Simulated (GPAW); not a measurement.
Runs of GPAW 26.7.0 on PdS2. It takes space group P-3m1 (No. 164, trigonal). The conventional cell has a = 3.514 Å, b = 3.514 Å, c = 5.669 Å, α = 90.00°, β = 90.00°, γ = 120.00°. Pd (site symmetry -3m) is surrounded by 6 S at 2.48 Å. S (site symmetry 3m) is surrounded by 3 Pd at 2.48 Å. The cell comes from a database or a generator and needn't be the stable form of this composition.

```csv
level,potentials or basis,spin,U,fixed moment (μB),gap on the mesh (eV),pressure (GPa),moment (μB),largest force (eV/Å)
LDA+U,"the program's PAW data sets (release 1.2.1) made for this functional, pw","collinear, ferromagnetic start",Pd d U = 5 eV,-,0.09,-13.2,0.00,(a)
r2SCAN,"GPAW PAW data sets (gpaw-data 1.2.1), pw","collinear, zero start",-,-,0.36,-8.2,0.00,1.58
r2SCAN,"GPAW PAW data sets (gpaw-data 1.2.1), pw","collinear, ferromagnetic start",-,-,0.36,-8.2,0.00,1.58
r2SCAN,"GPAW PAW data sets (gpaw-data 1.2.1), pw","collinear, ferromagnetic start",-,1.0,-,(b),1.00,0.94
```

Alike in all rows: task single point; cell as given; k mesh 6 × 6 × 4; cutoff (eV) 600; smearing gaussian 0.05 eV.

Fill in the values left out.

(a) 1.73; (b) -6.8.

Caveats: the PAW data sets were made with another functional, which shifts forces and pressure a little (some runs); forces of over 1 eV/Å show positions far from the minimum, so gaps and moduli don't describe the material at rest (some runs); the total moment is fixed, so each spin has its own Fermi level (some runs).

A k mesh can miss the band edges, and the runs leave out spin-orbit coupling on Pd.

Wall times with 3 atoms in the input: LDA+U single point, 54 s; r2SCAN single point (3 runs), 2.3 to 2.6 min each. They ran on one thread of Arm Neoverse V1. The times give a sense of scale, and aren't a controlled comparison. The hosts were shared with other jobs.
